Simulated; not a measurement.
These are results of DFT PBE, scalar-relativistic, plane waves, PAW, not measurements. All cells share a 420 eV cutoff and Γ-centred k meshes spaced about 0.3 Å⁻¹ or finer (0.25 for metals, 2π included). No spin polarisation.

A search over trial structures of NaB₄ gave this relaxed cell.

```yaml
crystal:
  lattice:
    - [3.06764, -3.41369, 0.00000]
    - [3.06764, 3.41369, 0.00000]
    - [-3.06607, 0.00000, 4.98501]
  atoms:
    - { symbol: Na, position: [0.05428, 0.89109, 0.56900] }
    - { symbol: Na, position: [0.89109, 0.05428, 0.06900] }
    - { symbol: B, position: [0.71320, 0.42836, 0.77482] }
    - { symbol: B, position: [0.51763, 0.33814, 0.23546] }
    - { symbol: B, position: [0.44062, 0.49537, 0.49650] }
    - { symbol: B, position: [0.54427, 0.12910, 0.42477] }
    - { symbol: B, position: [0.49537, 0.44062, 0.99650] }
    - { symbol: B, position: [0.12910, 0.54427, 0.92477] }
    - { symbol: B, position: [0.33814, 0.51763, 0.73546] }
    - { symbol: B, position: [0.42836, 0.71320, 0.27482] }
```

Question: Is this structure dynamically stable?

Answer: As far as tested, yes. The phonons at Γ show no imaginary mode. (Phonon run: 8×8×6 k mesh, Gaussian smearing of 0.10 eV.) After random moves of the atoms it relaxes back. Other q points weren't tested. The optical modes at Γ run from 98 to 1316 cm⁻¹. Around Na lie 12 B at 2.52–2.99 Å; B on its first site has 5 B at 1.73–1.89 Å, 1 Na at 2.63 Å, 1 Na at 2.82 Å, 1 B at 2.82 Å and 1 B at 2.95 Å; around B on its second site lie 4 B at 1.60–1.77 Å, 1 Na at 2.52 Å, 1 B at 2.58 Å, 1 Na at 2.70 Å, 1 B at 2.82 Å, 1 Na at 2.85 Å and 1 B at 2.95 Å; B on its third site is surrounded by 2 B at 1.60–1.62 Å, 3 B at 1.74–1.89 Å and 2 Na at 2.70–2.77 Å; 1 more site not described.

Phonons of metals hang on the k mesh and the smearing.

Wall time of the runs, where recorded: PBE cell relaxation (10 atoms), 4.3 min on one thread; PBE phonon run, 5.2 min on 3 threads. They ran on Arm Neoverse V1. Launch command of the longer: `dft run input.yaml --threads 3 --pin off --max-ram 7680MiB --backend cpu --events-out ev --progress --plain --runs-dir out`. The times give a sense of scale, and aren't a controlled comparison. The hosts were shared with other jobs. The program was a development build.
